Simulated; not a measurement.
**Relaxing GeS2 in the fluorite type**

First guess:

```
CELL_PARAMETERS angstrom
0.00000 2.61861 2.61861
2.61861 0.00000 2.61861
2.61861 2.61861 0.00000
ATOMIC_POSITIONS crystal
Ge 0.00000 0.00000 0.00000
S 0.25000 0.25000 0.25000
S 0.75000 0.75000 0.75000
```

These are results of DFT, PBE, PAW with the program's default frozen-core files, scalar-relativistic, not measurements.

Cell and atoms relax within the symmetry of the start on a 12×12×12 k mesh with 0.05 eV Fermi–Dirac smearing.

The start is built from a prototype, known or not as a phase of this compound; the cutoff is 420 eV.

**Question.** What is the pressure of the first guess?

**Answer.** 91.0 GPa.

**Question.** What does it relax to?

**Answer.** a = 6.222 Å, b = 6.222 Å, c = 6.222 Å, α = 90.00°, β = 90.00°, γ = 90.00° (conventional cell), 20.07 Å³ per atom:
```cif
data_structure
_symmetry_space_group_name_H-M 'Fm-3m'
_symmetry_Int_Tables_number 225
_cell_length_a 6.2221
_cell_length_b 6.2221
_cell_length_c 6.2221
_cell_angle_alpha 90.000
_cell_angle_beta 90.000
_cell_angle_gamma 90.000
_cell_volume 240.89
loop_
_atom_site_label
_atom_site_type_symbol
_atom_site_symmetry_multiplicity
_atom_site_Wyckoff_symbol
_atom_site_fract_x
_atom_site_fract_y
_atom_site_fract_z
_atom_site_occupancy
Ge1 Ge 4 a 0.00000 0.00000 0.00000 1
S1 S 8 c 0.25000 0.75000 0.75000 1
```

**Question.** How much energy does the relaxation release?

**Answer.** 1461 meV/atom.

The run behind this (3 atoms in its input) took 31 s of wall time on one thread of Arm Neoverse V1, with a peak memory of 0.37 GiB. The command was `dft run input.yaml --threads 1 --pin off --max-ram 3072MiB --backend cpu --events-out ev --progress --plain --runs-dir out`. The host was shared, and the program was a development build.
